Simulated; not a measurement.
Method: DFT PBE, scalar-relativistic, plane waves, PAW. All cells share a 420 eV cutoff and Γ-centred k meshes spaced about 0.3 Å⁻¹ or finer (0.25 for metals, 2π included). No spin polarisation in the final relaxations.

All energies are static (0 K, no zero-point motion). All come from trial cells, and lower structures may exist.

Problem. Order these relaxed structures of Rb3Sr3Pb2 by energy, lowest first, with the energy over the lowest of them.
A.

```cif
data_structure
_symmetry_space_group_name_H-M 'P-4m2'
_symmetry_Int_Tables_number 115
_cell_length_a 5.5118
_cell_length_b 5.5118
_cell_length_c 12.2520
_cell_angle_alpha 90.000
_cell_angle_beta 90.000
_cell_angle_gamma 90.000
_cell_volume 372.22
loop_
_atom_site_label
_atom_site_type_symbol
_atom_site_symmetry_multiplicity
_atom_site_Wyckoff_symbol
_atom_site_fract_x
_atom_site_fract_y
_atom_site_fract_z
_atom_site_occupancy
Rb1 Rb 1 d 0.00000 0.00000 0.50000 1
Rb2 Rb 1 a 0.00000 0.00000 0.00000 1
Rb3 Rb 1 c 0.50000 0.50000 0.50000 1
Sr1 Sr 2 g 0.00000 0.50000 0.76195 1
Sr2 Sr 1 b 0.50000 0.50000 0.00000 1
Pb1 Pb 2 g 0.50000 0.00000 0.78238 1
```

B.

```cif
data_structure
_symmetry_space_group_name_H-M 'P-62m'
_symmetry_Int_Tables_number 189
_cell_length_a 9.0727
_cell_length_b 9.0727
_cell_length_c 6.3887
_cell_angle_alpha 90.000
_cell_angle_beta 90.000
_cell_angle_gamma 120.000
_cell_volume 455.43
loop_
_atom_site_label
_atom_site_type_symbol
_atom_site_symmetry_multiplicity
_atom_site_Wyckoff_symbol
_atom_site_fract_x
_atom_site_fract_y
_atom_site_fract_z
_atom_site_occupancy
Rb1 Rb 3 g 0.40582 0.00000 0.50000 1
Sr1 Sr 3 f 0.72165 0.00000 0.00000 1
Pb1 Pb 2 c 0.33333 0.66667 0.00000 1
```

C.

```cif
data_structure
_symmetry_space_group_name_H-M 'P-62m'
_symmetry_Int_Tables_number 189
_cell_length_a 7.8223
_cell_length_b 7.8223
_cell_length_c 7.9939
_cell_angle_alpha 90.000
_cell_angle_beta 90.000
_cell_angle_gamma 120.000
_cell_volume 423.60
loop_
_atom_site_label
_atom_site_type_symbol
_atom_site_symmetry_multiplicity
_atom_site_Wyckoff_symbol
_atom_site_fract_x
_atom_site_fract_y
_atom_site_fract_z
_atom_site_occupancy
Rb1 Rb 3 g 0.44387 0.00000 0.50000 1
Sr1 Sr 3 f 0.68575 0.00000 0.00000 1
Pb1 Pb 2 e 0.00000 0.00000 0.69666 1
```

D.

```cif
data_structure
_symmetry_space_group_name_H-M 'P-6m2'
_symmetry_Int_Tables_number 187
_cell_length_a 8.1873
_cell_length_b 8.1873
_cell_length_c 6.2959
_cell_angle_alpha 90.000
_cell_angle_beta 90.000
_cell_angle_gamma 120.000
_cell_volume 365.48
loop_
_atom_site_label
_atom_site_type_symbol
_atom_site_symmetry_multiplicity
_atom_site_Wyckoff_symbol
_atom_site_fract_x
_atom_site_fract_y
_atom_site_fract_z
_atom_site_occupancy
Rb1 Rb 3 k 0.97547 0.48773 0.50000 1
Sr1 Sr 3 j 0.69102 0.84551 0.00000 1
Pb1 Pb 1 b 0.00000 0.00000 0.50000 1
Pb2 Pb 1 e 0.66667 0.33333 0.00000 1
```

Solution. C (0 meV/atom), D (14 meV/atom), B (39 meV/atom), A (51 meV/atom). Forms: C P-62m; D P-6m2; B P-62m; A P-4m2. Counting all near atoms (those within 1.25 times the shortest distance at each site; a plus sign parts nearer from farther groups): C has Rb 6+4, Sr 2+2, Pb 4+3; D has Rb 12, Sr 12, Pb 12; B has Rb 14, Sr 2, Pb 3; A has Rb 12, Sr 12, Pb 8+4.

For metals, differences of a few meV/atom aren't resolved. These runs have no spin–orbit coupling, which can matter for Pb. Cells relaxed within their symmetry can be saddle points. Some structure types and database cells were kept out of the candidates from the start, so a known form may be missing.

Timing: 8 of the runs behind this (PBE cell relaxation; inputs of 8 atoms) took 47 s to 8 min of wall time each (median 4 min), on one thread of Arm Neoverse V2. Launch command: `dft run input.yaml --threads 1 --pin off --max-ram 2560MiB --backend cpu --events-out ev --progress --plain --runs-dir out`. The hosts were shared, so the times are rough. The program was a development build.
